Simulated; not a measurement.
Level of theory: DFT PBE, scalar-relativistic, plane waves, PAW. All cells share a 420 eV cutoff and Γ-centred k meshes spaced at most about 0.3 Å⁻¹ (about 0.25 or finer for metals, 2π included). No spin polarisation.

Each guess is relaxed in cell and atoms at zero pressure, on a coarse mesh first where it starts far from rest and then on a converged one. The steps can't lower the symmetry of the start, but it can rise. Energies are static (0 K, no zero-point motion).

Two unrelaxed guesses for HfCl₂F₂:

Guess 1.

```yaml
crystal:
  lattice:
    - [4.31421, 0.00000, 0.00000]
    - [0.00000, 4.31421, 0.00000]
    - [0.00000, 0.00000, 10.27583]
  atoms:
    - { symbol: Hf, position: [0.00000, 0.50000, 0.25372] }
    - { symbol: Hf, position: [0.50000, 0.00000, 0.74628] }
    - { symbol: Cl, position: [0.00000, 0.00000, 0.50000] }
    - { symbol: Cl, position: [0.50000, 0.50000, 0.50000] }
    - { symbol: Cl, position: [0.00000, 0.50000, 0.86938] }
    - { symbol: Cl, position: [0.50000, 0.00000, 0.13062] }
    - { symbol: F, position: [0.00000, 0.00000, 0.00000] }
    - { symbol: F, position: [0.50000, 0.50000, 0.00000] }
    - { symbol: F, position: [0.00000, 0.50000, 0.62849] }
    - { symbol: F, position: [0.50000, 0.00000, 0.37151] }
```

Guess 2.

```yaml
crystal:
  lattice:
    - [-2.20689, 2.20689, 5.00696]
    - [2.20689, -2.20689, 5.00696]
    - [2.20689, 2.20689, -5.00696]
  atoms:
    - { symbol: Hf, position: [0.00000, 0.00000, 0.00000] }
    - { symbol: Cl, position: [0.75000, 0.25000, 0.50000] }
    - { symbol: Cl, position: [0.25000, 0.75000, 0.50000] }
    - { symbol: F, position: [0.62815, 0.62815, 0.00000] }
    - { symbol: F, position: [0.37185, 0.37185, 0.00000] }
```

Task: Where do they end, and which end is lower?

Result: Guess 2 ends lower, by 1.38 eV/atom. Guess 1: P4/nmm at 19.1 Å³/atom → P4/nmm at 16.9 Å³/atom; Guess 2: I4/mmm at 19.5 Å³/atom → I4/mmm at 18.7 Å³/atom. Counting Cl or F atoms around Hf (for each partner element, those within 1.25 times its shortest distance or 1.15 times the sum of covalent radii, where it is the nearest in units of that sum or under 1.3; a plus sign parts groups by distance over the sum of covalent radii), the end of guess 1 has Hf 4+8 and the end of guess 2 has Hf 2+8. End of guess 1. Conventional cell: a = 3.735 Å, c = 12.142 Å. Hf has 4 F at 2.67 Å, 4 Cl at 2.79 Å and 4 Cl at 3.30 Å; Cl on a site of symmetry -4m2 has 4 F at 2.50 Å, 4 Cl at 2.64 Å and 4 Hf at 2.79 Å; around F on a site of symmetry -4m2 lie 4 F at 2.64 Å and 4 Cl at 2.75 Å (long against covalent radii, as for large ions); 2 more sites not described. End of guess 2. Conventional cell: a = 5.471 Å, c = 6.253 Å. Hf has 2 F at 1.91 Å and 8 Cl at 3.15 Å; Cl is surrounded by 4 F at 2.76 Å, 2 Cl at 3.13 Å and 4 Hf at 3.15 Å; F has 1 Hf at 1.91 Å, 1 F at 2.44 Å and 4 Cl at 2.76 Å.

Ends held by symmetry can be saddle points. Neither end is the lowest form computed: that has space group Cmmm (No. 65) and lies 0.83 eV/atom below the better end. Weakly bound directions are ill-defined at this level, which has no dispersion term (P4/nmm), and this can change margins and order among such cells. Spin–orbit coupling, which can matter for Hf, is left out. Some structure types and database cells were kept out of the candidates from the start, so a known form may be missing.
